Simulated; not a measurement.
The calculation used DFT PBE, scalar-relativistic, plane waves, PAW. Settings: cutoff 420 eV, Γ-centred meshes spaced at most about 0.3 Å⁻¹, and about 0.25 Å⁻¹ or finer for metals (2π included), Gaussian smearing. No spin polarisation.

Each guess is relaxed in cell and atoms at zero pressure, on a coarse mesh first where it starts far from rest and then on a converged one. The steps can't lower the symmetry of the start, but it can rise. Energies are static (0 K, no zero-point motion).

Two unrelaxed guesses for MgTeSe3:

A.

Space group P4mm (No. 99). a = 5.049 Å, b = 5.049 Å, c = 5.050 Å, α = 90.00°, β = 90.00°, γ = 90.00°
```csv
atom,site,symmetry,x,y,z
Mg,1b,4mm,0.5000,0.5000,0.9921
Te,1a,4mm,0.0000,0.0000,0.4867
Se,2c,2mm.,0.5000,0.0000,0.4863
Se,1a,4mm,0.0000,0.0000,0.9866
```

B.

Space group Pm-3m (No. 221). a = 4.797 Å, b = 4.797 Å, c = 4.797 Å, α = 90.00°, β = 90.00°, γ = 90.00°
| atom | site | symmetry | x | y | z |
| --- | --- | --- | --- | --- | --- |
| Mg | 1b | m-3m | 0.5000 | 0.5000 | 0.5000 |
| Te | 1a | m-3m | 0.0000 | 0.0000 | 0.0000 |
| Se | 3d | 4/mm.m | 0.5000 | 0.0000 | 0.0000 |

Question: Do they relax into the same structure? If not, which is lower?

Answer: No. A ends lower, by 0.48 eV/atom. A: P4mm at 25.7 Å³/atom → P4mm at 36.1 Å³/atom; B: Pm-3m at 22.1 Å³/atom → Pm-3m (cubic perovskite type) at 30.4 Å³/atom. Counting Se atoms around Mg and Te (those within 1.25 times the shortest such distance or 1.15 times the sum of covalent radii, 1.27 where that leaves under three; a plus sign parts nearer from farther groups; the shortest distance is added where it exceeds 1.18 times the sum of covalent radii), the end of A has Mg 4, Te 1+4 and the end of B has Mg 12 from 3.8 Å, Te 6. End of A. Conventional cell: a = 5.342 Å, c = 6.332 Å. Around Mg lie 4 Se at 2.69 Å; Te has 1 Se at 2.41 Å and 4 Se at 2.86 Å; Se on a site of symmetry 2mm is surrounded by 2 Mg at 2.69 Å and 2 Te at 2.86 Å; 1 more site not described. End of B. Conventional cell: a = 5.335 Å. Around Mg lie 12 Se at 3.77 Å (long against covalent radii, as for large ions); Te is surrounded by 6 Se at 2.67 Å; Se is surrounded by 2 Te at 2.67 Å, 4 Mg at 3.77 Å and 8 Se at 3.77 Å.

Ends held by symmetry can be saddle points. No dispersion correction is applied, so the spacing and binding between layers, chains or molecules are poorly described (P4mm), and this can change margins and order among such cells. These runs have no spin–orbit coupling, which can matter for Te.
